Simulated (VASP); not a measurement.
# AlGaN2 in VASP: one cell, several levels of theory, part 3 of 3

The system is AlGaN2, ordered on the zincblende lattice (R3m) with 4 atoms a cell, a generated structure that needn't be the ground state.

VASP 6.6.1, plane waves, PAW.

**4. PBEsol at this geometry**

Input file INCAR:

```
ENCUT = 520.000000
SIGMA = 0.010000
EDIFF = 1.00e-07
GGA = PS
PREC = Accurate
IBRION = -1
ISIF = 2
ISMEAR = 0
NBANDS = 21
NELM = 120
NSW = 0
LASPH = .TRUE.
LCHARG = .TRUE.
LELF = .TRUE.
LWAVE = .FALSE.
LREAL = .FALSE.
```

Input file KPOINTS:

```
KPOINTS created by Atomic Simulation Environment
0
Gamma
10 10 10
0 0 0
```

Input file KPOINTS_OPT:

```
special points
9
Reciprocal
0.0000000000 0.0000000000 0.0000000000 1
0.5000000000 0.0000000000 0.0000000000 1
0.5000000000 0.1875000281 -0.1875000281 1
0.8124999719 0.5000000000 0.1875000281 1
0.5000000000 0.5000000000 0.5000000000 1
0.3437500140 0.0000000000 -0.3437500140 1
0.6562499860 0.3437500140 0.0000000000 1
0.5000000000 0.5000000000 0.0000000000 1
0.6562499860 0.6562499860 0.1875000281 1
```

Input file POSCAR:

```
Al Ga N
 1.0000000000000000
     1.5677238936055955    0.9051258119881991    5.1201613480772936
    -1.5677238936055955    0.9051258119881991    5.1201613480772936
    -0.0000000000000000   -1.8102516239763975    5.1201613480772936
 Al  Ga  N
   1   1   2
Cartesian
  1.5677238936055951  0.9051258119881990  5.1241189263407447
  0.0000000000000000  0.0000000000000003  7.6771268352387541
  0.0000000000000000  0.0000000000000001  5.7193659448271186
 -0.0000000000000000  0.0000000000000005 13.4803967206125126
```

Potentials: the recommended PBE PAW datasets, 26 valence electrons in the neutral cell.

Command:

```sh
mpirun -np 1 vasp_std
```

Standard output, without the iteration lines:

```text
POSCAR found type information on POSCAR AlGaN
 POSCAR found :  3 types and       4 ions
 -----------------------------------------------------------------------------
|                                                                             |
|                                                                             |
|     You enforced a specific xc type in the INCAR file but a different       |
|     I HOPE YOU KNOW WHAT YOU ARE DOING!                                     |
|                                                                             |
 -----------------------------------------------------------------------------

 LDA part: xc-table for (Slater+PW92), standard interpolation
 POSCAR, INCAR and KPOINTS ok, starting setup
 FFT: planning ... GRIDC
 FFT: planning ... GRID_SOFT
 FFT: planning ... GRID
 WAVECAR not read
 entering main loop
 Start KPOINTS_OPT (optional k-point list driver)
k-point batch [1-9\9]
```

OSZICAR:

```text
N       E                     dE             d eps       ncg     rms          rms(c)
DAV:   1     0.185354273472E+03    0.18535E+03   -0.12367E+04  5202   0.180E+03
DAV:   2    -0.101355559392E+02   -0.19549E+03   -0.18292E+03  5346   0.427E+02
DAV:   3    -0.321877726732E+02   -0.22052E+02   -0.21768E+02  5688   0.112E+02
DAV:   4    -0.328375007150E+02   -0.64973E+00   -0.64850E+00  5974   0.207E+01
DAV:   5    -0.328509578525E+02   -0.13457E-01   -0.13456E-01  5840   0.281E+00    0.110E+01
DAV:   6    -0.287401189587E+02    0.41108E+01   -0.12329E+01  7260   0.487E+01    0.376E+00
DAV:   7    -0.287594878423E+02   -0.19369E-01   -0.99114E-01  5077   0.792E+00    0.271E+00
DAV:   8    -0.287317827019E+02    0.27705E-01   -0.16712E-01  6796   0.429E+00    0.112E+00
DAV:   9    -0.287160667449E+02    0.15716E-01   -0.43003E-02  6562   0.320E+00    0.362E-01
DAV:  10    -0.287163384936E+02   -0.27175E-03   -0.61047E-03  5492   0.519E-01    0.957E-02
DAV:  11    -0.287164055577E+02   -0.67064E-04   -0.23147E-04  7610   0.236E-01    0.297E-02
DAV:  12    -0.287164092525E+02   -0.36948E-05   -0.41329E-05  6286   0.786E-02    0.124E-02
DAV:  13    -0.287164099019E+02   -0.64937E-06   -0.29244E-06  6156   0.164E-02    0.856E-03
DAV:  14    -0.287164098076E+02    0.94234E-07   -0.88314E-07  6608   0.105E-02
   1 F= -.28716410E+02 E0= -.28716410E+02  d E =-.472907E-78
       N       E                     dE             ncg
DAV:   1     0.584557694206E+04   -0.66243E+04      409
DAV:   2     0.416636102674E+04   -0.16792E+04      416
DAV:   3     0.398354369291E+04   -0.18282E+03      436
DAV:   4     0.397831938278E+04   -0.52243E+01      446
DAV:   5     0.397818505063E+04   -0.13433E+00      506
DAV:   6     0.397818134354E+04   -0.37071E-02      497
DAV:   7     0.397818131422E+04   -0.29322E-04      524
DAV:   8     0.397818131373E+04   -0.49477E-06      465
DAV:   9     0.397818131372E+04   -0.45948E-08      361
```

Parts of OUTCAR:

```text
k-points           NKPTS =    116   k-points in BZ     NKDIM =    116   number of bands    NBANDS=     21

   NELECT =      26.0000    total number of electrons

   dimension x,y,z NGX =    40 NGY =   40 NGZ =   40
   dimension x,y,z NGXF=    80 NGYF=   80 NGZF=   80

  energy-cutoff  :      520.00
  volume of cell :       43.59
      direct lattice vectors                 reciprocal lattice vectors
     1.567723894  0.905125812  5.120161348     0.318933712  0.184136464  0.065102115
    -1.567723894  0.905125812  5.120161348    -0.318933712  0.184136464  0.065102115
     0.000000000 -1.810251624  5.120161348     0.000000000 -0.368272928  0.065102115

 k-points in reciprocal lattice and weights: KPOINTS created by Atomic Simulation Env
   0.00000000  0.00000000  0.00000000       0.001
   0.10000000 -0.00000000  0.00000000       0.006
   0.20000000 -0.00000000  0.00000000       0.006
   0.30000000  0.00000000  0.00000000       0.006
   0.40000000  0.00000000  0.00000000       0.006
   0.50000000 -0.00000000 -0.00000000       0.003
   0.10000000  0.10000000  0.00000000       0.006
   0.20000000  0.10000000  0.00000000       0.012
[... 108 more k-points ...]

 E-fermi :   5.8000

 k-point     1 :       0.0000    0.0000    0.0000
  band No.  band energies     occupation
      1      -9.9747      2.00000
      2      -8.6644      2.00000
      3      -7.4468      2.00000
      4      -7.4468      2.00000
      5      -7.1655      2.00000
      6      -7.1655      2.00000
      7      -6.4572      2.00000
      8      -1.0155      2.00000
      9       4.6629      2.00000
     10       4.6629      2.00000
     11       5.5089      2.00000
     12       5.6700      2.00000
     13       5.6700      2.00000
     14       8.3470      0.00000
     15      11.5706      0.00000
     16      14.6737      0.00000
     17      16.1001      0.00000
     18      16.1001      0.00000
     19      16.9037      0.00000
     20      16.9037      0.00000
     21      16.9339      0.00000

 k-point     2 :       0.1000   -0.0000    0.0000
  band No.  band energies     occupation
      1      -9.8577      2.00000
      2      -8.6298      2.00000
      3      -7.4307      2.00000
      4      -7.4274      2.00000
      5      -7.1810      2.00000
      6      -7.1661      2.00000
      7      -6.4001      2.00000
      8      -0.8467      2.00000
      9       4.1007      2.00000
     10       4.5667      2.00000
     11       4.8239      2.00000
     12       5.4308      2.00000
     13       5.4990      2.00000
     14       9.0690      0.00000
     15      12.1015      0.00000
     16      13.8620      0.00000
     17      16.0910      0.00000
     18      16.3936      0.00000
     19      16.6463      0.00000
     20      17.1327      0.00000
     21      17.2258      0.00000

 k-point     3 :       0.2000   -0.0000    0.0000
  band No.  band energies     occupation
      1      -9.5437      2.00000
      2      -8.5400      2.00000
      3      -7.3793      2.00000
      4      -7.3672      2.00000
      5      -7.2048      2.00000
      6      -7.1640      2.00000
      7      -6.2477      2.00000
      8      -0.3667      2.00000
      9       2.8671      2.00000
     10       3.3517      2.00000
     11       4.3329      2.00000
     12       5.0777      2.00000
     13       5.1111      2.00000
     14      10.2285      0.00000
     15      12.4104      0.00000
     16      13.4686      0.00000
     17      15.4025      0.00000
     18      16.6164      0.00000
     19      17.0548      0.00000
     20      17.3455      0.00000
     21      17.7106      0.00000

 k-point     4 :       0.3000    0.0000    0.0000
  band No.  band energies     occupation
      1      -9.1689      2.00000
      2      -8.4036      2.00000
      3      -7.3304      2.00000
      4      -7.3155      2.00000
      5      -7.1488      2.00000
      6      -7.1048      2.00000
      7      -6.0515      2.00000
      8       0.2633      2.00000
      9       1.6201      2.00000
     10       1.9688      2.00000
     11       4.0773      2.00000
     12       4.5474      2.00000
     13       4.5949      2.00000
     14      11.0858      0.00000
     15      11.6069      0.00000
     16      13.8840      0.00000
     17      15.0848      0.00000
     18      16.2946      0.00000
     19      17.0584      0.00000
     20      17.5811      0.00000
     21      18.3552      0.00000

 k-point     5 :       0.4000    0.0000    0.0000
  band No.  band energies     occupation
      1      -8.9377      2.00000
      2      -8.2242      2.00000
      3      -7.3308      2.00000
      4      -7.3052      2.00000
      5      -7.1204      2.00000
      6      -6.7958      2.00000
      7      -5.9211      2.00000
      8       0.0539      2.00000
      9       0.9356      2.00000
     10       1.7256      2.00000
     11       3.7462      2.00000
     12       3.9025      2.00000
     13       4.2177      2.00000
     14      11.0846      0.00000
     15      11.3856      0.00000
     16      13.6408      0.00000
     17      14.9439      0.00000
     18      16.1451      0.00000
     19      17.2588      0.00000
     20      17.8744      0.00000
     21      18.5727      0.00000

 k-point     6 :       0.5000   -0.0000   -0.0000
  band No.  band energies     occupation
      1      -8.8780      2.00000
      2      -8.1353      2.00000
      3      -7.3397      2.00000
      4      -7.2992      2.00000
      5      -7.1054      2.00000
      6      -6.5707      2.00000
      7      -5.9220      2.00000
      8      -0.2926      2.00000
      9       0.5457      2.00000
     10       2.5275      2.00000
     11       2.9384      2.00000
     12       3.8499      2.00000
     13       4.0684      2.00000
     14      10.9971      0.00000
     15      11.2689      0.00000
     16      13.5783      0.00000
     17      14.8240      0.00000
     18      16.2976      0.00000
     19      17.1905      0.00000
     20      18.0013      0.00000
     21      18.5299      0.00000

[... the tables of k-points 7 to 116 left out ...]

  Total        0.1165589      0.1165589      0.0951782      0.0000000     -0.0000000      0.0000000
  in kB        4.2839325      4.2839325      3.4981210      0.0000000     -0.0000000      0.0000000
  external PRESSURE =       4.0219953 kB  Pullay stress =       0.0000000 kB

 POSITION                                       TOTAL-FORCE (eV/Angst)
 -----------------------------------------------------------------------------------
      0.00000      0.00000      0.00396         0.000000      0.000000      0.028071
      0.00000      0.00000      7.67713         0.000000     -0.000000     -0.004374
      0.00000      0.00000      5.71937         0.000000      0.000000      0.052563
      0.00000      0.00000     13.48040         0.000000     -0.000000     -0.076260
 -----------------------------------------------------------------------------------
    total drift:                                0.000000      0.000000      0.000056

  FREE ENERGIE OF THE ION-ELECTRON SYSTEM (eV)
  ---------------------------------------------------
  free  energy   TOTEN  =       -28.7164098076 eV

  energy  without entropy=      -28.7164098076  energy(sigma->0) =      -28.71640981
```

Hardware: 1 MPI rank of Intel Xeon Platinum 8488C, shared host.

The levels at the points of KPOINTS_OPT are read from vasprun.xml.

Near the gap, in eV above the top of the last filled band v; c is the band after it:

```
point    v−1      v     c   c+1
    Γ   0.00   0.00  2.68  5.90
    L  -1.82  -1.60  5.33  5.60
   B1  -1.85  -1.78  5.56  5.83
    B  -1.85  -1.78  5.56  5.83
    Z  -0.17  -0.17  4.70  5.41
    X  -2.05  -1.71  5.38  6.35
    Q  -2.05  -1.71  5.38  6.35
```

PBEsol gives a direct gap of 2.68 eV at Γ. Pressure: 0.40 GPa, and the largest force is 0.076 eV/Å, on atom 4 (N).

Axes a, b and c in the maps are those of this run's conventional cell (a, b, c = 3.135, 3.135, 15.360 Å).

Density in a lattice plane of the grid's cell (edges 3.14 and 15.36 Å, at 0.000 of the third edge), which holds Al and Ga and N.

Ten even steps from ' ' (0.00 e/Å³) to '@' (16.53 e/Å³):
```
            
            
            
            
            
            
..          
..          
            
@@--      --
            
            
            
            
            
            
..          
::          
            
            
```
Columns run along the first of these edges and rows up along the second, over one cell in 6 and 20 even steps from the bottom left corner. Atoms in the plane (fractional): Al at (0.00, 1.00), Ga at (0.00, 0.50), N at (0.00, 0.63), N at (0.00, 0.12).

ELF in the same plane.

Ten even steps from '0' (0.00) to '9' (0.87):
```
037773
012221
012321
015651
004640
431113
698189
795159
331013
213531
225752
012321
014541
028982
003630
321212
794249
795159
961016
017771
```
Columns run along the first of these edges and rows up along the second, over one cell in 6 and 20 even steps from the bottom left corner. Atoms in the plane (fractional): Al at (0.00, 1.00), Ga at (0.00, 0.50), N at (0.00, 0.63), N at (0.00, 0.12).

Both are smooth fields of the valence electrons: close to the nuclei they are not physical.

The highest ELF values outside the cores: 0.91 on the N–Al line, 0.7 Å from N; 0.84 on the N–Ga line, 0.7 Å from N; 0.84 in the shell around N, 0.6 Å from N.

**5. Results**

What follows sums up all 3 parts.

```
 level  gap (eV)  pressure (GPa)  largest force (eV/Å)  unnamed: gap (eV)  unnamed: pressure (GPa)  unnamed: force (eV/Å)
   PBE      2.72            5.32                 0.093              2.71                    5.44                 0.079
   LDA      2.76           -3.85                 0.083              2.74                   -4.65                 0.107
PBEsol      2.68            0.40                 0.076              2.66                    0.53                 0.061
```

In words: The gap spans 2.68 eV (PBEsol) to 2.76 eV (LDA). The pressure is highest with PBE (5.3 GPa) and lowest with LDA (-3.9 GPa), which orders the cells that they would relax to. Forces up to 0.09 eV/Å (PBE) show atoms off their equilibrium places at that level; the least is 0.076 eV/Å (PBEsol). The two programs agree on the gap within 0.03 eV. The two codes have different PAW datasets and cutoffs. LDA means the Perdew–Zunger form in VASP and the Perdew–Wang form in the unnamed code.

Wall times with 4 atoms in the input: PBEsol single point, 4.5 min; LDA single point, 4.6 min; PBE single point, 4.8 min. They ran on one MPI rank of Intel Xeon Platinum 8488C. This isn't a like-for-like benchmark. The machines were shared, so the times are rough.
